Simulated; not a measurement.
Method: DFT PBE, scalar-relativistic, plane waves, PAW. Settings: cutoff 420 eV, Γ-centred meshes spaced at most about 0.3 Å⁻¹, and about 0.25 Å⁻¹ or finer for metals (2π included), Gaussian smearing. No spin polarisation.

All energies are static (0 K, no zero-point motion).

Problem. Which of these relaxed structures of Rb₃Li₂LaSi₂ is the lowest in energy?
A.

Space group P4mm (No. 99). a = 6.509 Å, b = 6.509 Å, c = 8.179 Å, α = 90.00°, β = 90.00°, γ = 90.00°
| atom | site | symmetry | x | y | z |
| --- | --- | --- | --- | --- | --- |
| Rb | 2c | 2mm. | 0.5000 | 0.0000 | 0.7259 |
| Rb | 1b | 4mm | 0.5000 | 0.5000 | 0.1041 |
| Li | 2c | 2mm. | 0.5000 | 0.0000 | 0.3257 |
| La | 1a | 4mm | 0.0000 | 0.0000 | 0.1221 |
| Si | 1a | 4mm | 0.0000 | 0.0000 | 0.7688 |
| Si | 1a | 4mm | 0.0000 | 0.0000 | 0.4810 |

B.

Space group C2/m (No. 12). a = 12.995 Å, b = 5.652 Å, c = 10.747 Å, α = 90.00°, β = 103.70°, γ = 90.00°
```
atom  site  symmetry       x       y       z
  Rb    2a       2/m  0.0000  0.0000  0.0000
  Rb    4i         m  0.8261  0.5000  0.2101
  Li    4f        -1  0.7500  0.7500  0.5000
  La    2c       2/m  0.0000  0.0000  0.5000
  Si    4i         m  0.5778  0.0000  0.4575
```

Solution. B. The other, A, lies 159 meV/atom higher. Counting La, Li or Rb atoms around Si (for each partner element, those within 1.25 times its shortest distance or 1.15 times the sum of covalent radii, where it is the nearest in units of that sum or under 1.3; a plus sign parts groups by distance over the sum of covalent radii; a slash parts the counts of unlike sites): B has Si 6; A has Si 1+4/5. B and A both hold Si–Si pairs. Both come from invented guesses. The lowest form computed isn't among them: it has space group P1 (No. 1), 44.8 Å³/atom and lies 192 meV/atom below the best shown. Even the lowest of the cells shown lies +0.08 eV/atom against the elements.

Cells relaxed within their symmetry can be saddle points. Some structure types and database cells were kept out of the candidates from the start, so a known form may be missing.
